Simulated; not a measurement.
Theory: DFT PBE, scalar-relativistic, plane waves, PAW. All cells share a 420 eV cutoff and Γ-centred k meshes spaced at most about 0.3 Å⁻¹ (about 0.25 or finer for metals, 2π included). Spin is collinear.

Temperature and zero-point effects are left out.

Task: Order these relaxed structures of TiSn₂Te₃ by energy, lowest first, with the energy over the lowest of them.
A.
(parallel moments up to 0.8 μB)
Space group P-6m2 (No. 187). a = 5.587 Å, b = 5.587 Å, c = 6.136 Å, α = 90.00°, β = 90.00°, γ = 120.00°
```csv
atom,site,symmetry,x,y,z
Ti,1a,-6m2,0.0000,0.0000,0.0000
Sn,1f,-6m2,0.6667,0.3333,0.5000
Sn,1b,-6m2,0.0000,0.0000,0.5000
Te,1d,-6m2,0.3333,0.6667,0.5000
Te,1e,-6m2,0.6667,0.3333,0.0000
Te,1c,-6m2,0.3333,0.6667,0.0000
```

B.
(parallel moments up to 2.1 μB)
Space group P6/mmm (No. 191). a = 6.210 Å, b = 6.210 Å, c = 5.768 Å, α = 90.00°, β = 90.00°, γ = 120.00°
```json
{"atom": "Ti", "site": "1b", "symmetry": "6/mmm", "x": "0.0000", "y": "0.0000", "z": "0.5000"}
{"atom": "Sn", "site": "2d", "symmetry": "-6m2", "x": "0.6667", "y": "0.3333", "z": "0.5000"}
{"atom": "Te", "site": "3f", "symmetry": "mmm", "x": "0.5000", "y": "0.0000", "z": "0.0000"}
```

Result: A (0 meV/atom), B (532 meV/atom). Counting Te atoms around Sn and Ti (those within 1.25 times the shortest such distance or 1.15 times the sum of covalent radii; the shortest distance is added where it is long for a bond; a slash parts the counts of unlike sites): A has Ti 6, Sn 3/5; B has Ti 12 from 4.2 Å, Sn 6 from 3.4 Å. Both come from invented guesses. The lowest form computed isn't among them: it has space group P4mm (No. 99), 36.9 Å³/atom and lies 91 meV/atom below the best shown. Even the lowest of the cells shown lies +0.05 eV/atom against the elements.

Spin–orbit coupling, which can matter for Te, is left out. Another magnetic order may lie lower. Cells relaxed within their symmetry can be saddle points. Some candidate types were left out of the draw beforehand, so a known form may be missing.
